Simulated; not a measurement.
All numbers below come from DFT PBE, scalar-relativistic, plane waves, PAW. Settings: cutoff 420 eV, Γ-centred meshes spaced at most about 0.3 Å⁻¹, and about 0.25 Å⁻¹ or finer for metals (2π included), Gaussian smearing. No spin polarisation.

All energies are static (0 K, no zero-point motion).

Compare these two cells of Al4NiPd3, each relaxed at this level.

A.

```yaml
crystal:
  lattice:
    - [-3.03732, 3.03732, 3.03732]
    - [3.03732, -3.03732, 3.03732]
    - [3.03732, 3.03732, -3.03732]
  atoms:
    - { symbol: Al, position: [0.50000, 0.50000, 0.50000] }
    - { symbol: Al, position: [0.00000, 0.50000, 0.00000] }
    - { symbol: Al, position: [0.50000, 0.00000, 0.00000] }
    - { symbol: Al, position: [0.00000, 0.00000, 0.50000] }
    - { symbol: Ni, position: [0.00000, 0.00000, 0.00000] }
    - { symbol: Pd, position: [0.50000, 0.00000, 0.50000] }
    - { symbol: Pd, position: [0.00000, 0.50000, 0.50000] }
    - { symbol: Pd, position: [0.50000, 0.50000, 0.00000] }
```

B.

```yaml
crystal:
  lattice:
    - [4.27674, 0.00000, 0.00000]
    - [0.00000, 4.27674, 0.00000]
    - [0.00000, 0.00000, 6.11941]
  atoms:
    - { symbol: Al, position: [0.50000, 0.00000, 0.75910] }
    - { symbol: Al, position: [0.00000, 0.50000, 0.75910] }
    - { symbol: Al, position: [0.50000, 0.00000, 0.24090] }
    - { symbol: Al, position: [0.00000, 0.50000, 0.24090] }
    - { symbol: Ni, position: [0.50000, 0.50000, 0.00000] }
    - { symbol: Pd, position: [0.00000, 0.00000, 0.00000] }
    - { symbol: Pd, position: [0.00000, 0.00000, 0.50000] }
    - { symbol: Pd, position: [0.50000, 0.50000, 0.50000] }
```

Question: Which would you expect to be lower, and how large is the difference?

Answer: They are level within the accuracy (6 meV/atom apart, with B the lower in these runs). A has space group Im-3m (No. 229), 14.0 Å³/atom and no gap on its mesh; B has space group P4/mmm (No. 123), 14.0 Å³/atom and no gap. Counting all near atoms (those within 1.25 times the shortest distance at each site; a plus sign parts nearer from farther groups), A and B both have Al 8+6, Ni 8+6, Pd 8+6. Both come from invented guesses.

For metals, differences of a few meV/atom aren't resolved. Cells relaxed within their symmetry can be saddle points.
